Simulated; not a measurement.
## CoGe: input and output

input.yaml

```yaml
crystal:
  lattice:
    - [6.096344, -0.002998, -0.131369]
    - [-0.002678, 5.467025, 0.069915]
    - [-0.072994, 0.043486, 3.341026]
  atoms:
    - { symbol: Co, position: [0.196787, 0.005981, 0.254753] }
    - { symbol: Co, position: [0.809767, 0.993427, 0.758362] }
    - { symbol: Co, position: [0.694563, 0.491919, 0.760621] }
    - { symbol: Co, position: [0.307956, 0.509084, 0.238003] }
    - { symbol: Ge, position: [0.590472, 0.180044, 0.245391] }
    - { symbol: Ge, position: [0.413642, 0.817032, 0.765765] }
    - { symbol: Ge, position: [0.097491, 0.321301, 0.760799] }
    - { symbol: Ge, position: [0.915088, 0.674691, 0.242309] }
kpoints:
  mp_grid: { grid: [3, 4, 5], shift: [0.5, 0.5, 0.5] }
magnetization:
  spin_polarized: false
scf:
  occupations: { method: fermi_dirac }
  lower_state_search: "off"
  max_iter: 200
hamiltonian:
  pseudopotentials: { kind: paw }
  xc: pbe
basis:
  ecutwfc: 420
  fft_grid_basis: typed
output:
  forces: true
  stress: true
  eigenvalues: true
  populations: true
  elf: true
  write_potential: true
  volumetric_format: npy
  dos:
    e_range: [-12, 8]
    de: 0.05
    projected: { site_lists: { Co: [Co], Ge: [Ge] } }
checkpoint:
  read: saved_state
```

The saved state is an earlier solution for the same cell, perhaps on another mesh. 

Output (shortened):

```
Pseudopotentials: kind: paw
Pseudopotential: Co, paw, valence charge 17, recommended cutoff 420 eV (normal), Co.paw
Pseudopotential: Ge, paw, valence charge 14, recommended cutoff 420 eV (normal), Ge.paw
Functional definition: PBE
  exchange = pbe_x(kappa = kappa, mu = beta*pi^2/3)
  correlation = pbe_c(beta = beta)
Crystal: 8 atoms, lattice volume = 111.282 Å³
Basis set: ecut = 420 eV, 2187 PW (Γ), exchange–correlation on 90×80×48 points (8 copies of the dense FFT grid, shifted against one another)
Bands: 75, of which v1, the nominal top of the filled ones, is band 62 counted from 1 (61 counted from 0)
Symmetry: 1 space group operations
Space group: P1 (ITA 1), of the structure as read, at distance tolerance 4.8e-5 Å
k-points: 30 of 60 (time reversal used)
Initial density: read from a saved state, or passed on in memory by an earlier SCF of this step, an earlier step, the calling program or the single point that the run made first
Functional: x = pbe(κ = 0.804, μ = 0.2195), c = pbe(β = 0.0667)
SCF iter   1: F=—  Δρ=1.80e-3  dr2=1.97e-3
SCF iter   2: F=—  Δρ=9.21e-4  dr2=5.76e-4
SCF iter   3: F=—  Δρ=1.80e-4  dr2=3.74e-5
SCF iter   4: F=—  Δρ=7.19e-5  dr2=4.12e-6
SCF iter   5: F=—  Δρ=3.08e-5  dr2=8.24e-7
SCF iter   6: F=—  Δρ=1.01e-5  dr2=1.07e-7
SCF iter   7: F=-37685.6785 eV  Δρ=3.92e-6  dr2=2.22e-8
Free energy (F): -37685.6785 eV
Harris-Foulkes:  -37685.6785 eV  (|F-HF|=1.37e-8)
Internal energy: -37685.4444 eV  (E = F + TS)
E sigma→0 (E₀):  -37685.5614 eV
Entropy (-TS):   -0.2341 eV (-29.263 meV/atom)
Fermi energy:    14.3608 eV
--- Per-component energies (eV) ---
  E_band       = -1474.4670
  E_kinetic    = 2265.2168
  E_local      = -21012.8238  (includes V_loc(G=0)·N_el)
  E_nonlocal   = 3505.8327
  E_hartree    = 9036.1514
  E_xc         = -938.1938
  E_vxc        = -1079.4471  (∫ρ·V_xc dr)
  E_paw        = -14151.0140  (= ΣΔE_a)
  E_vpaw       = -3225.5495  (= ΣTr[D̂ρ^β])
  E_aug_tail   = 0.0015  (compensation charges beyond the density's cutoff)
  E_ewald      = -16390.6152
  E_smearing   = -0.2341  (= −TS)
--- Forces (eV/Å), atoms counted from 1 ---
  atom   1  Co    -0.0776    -0.1001    -0.1068
  atom   2  Co     0.0656     0.0968     0.0049
  atom   3  Co    -0.0448     0.0605    -0.5664
  atom   4  Co     0.2430    -0.1277     0.8422
  atom   5  Ge    -0.5142     0.6216     0.0503
  atom   6  Ge     0.6560    -0.4811    -0.1530
  atom   7  Ge    -0.9083    -0.9295    -0.6839
  atom   8  Ge     0.5805     0.8594     0.6127
--- Stress (GPa, compression-positive) ---
       -7.7629       0.2958       4.9553
        0.2958      -7.4432      -2.1555
        4.9553      -2.1555      -2.8027
  P = ⅓ Tr σ = -6.0029 GPa (-60.029 kbar)
```

Origin: a cell with some sites substituted, so it need not be a known compound. Caveats: no spin polarisation, so a magnetic state may lie lower; the k mesh is coarse if the cell is a metal.

The run behind this (8 atoms in its input) took 40 s of wall time on 2 threads (processor not recorded). The program was a development build.
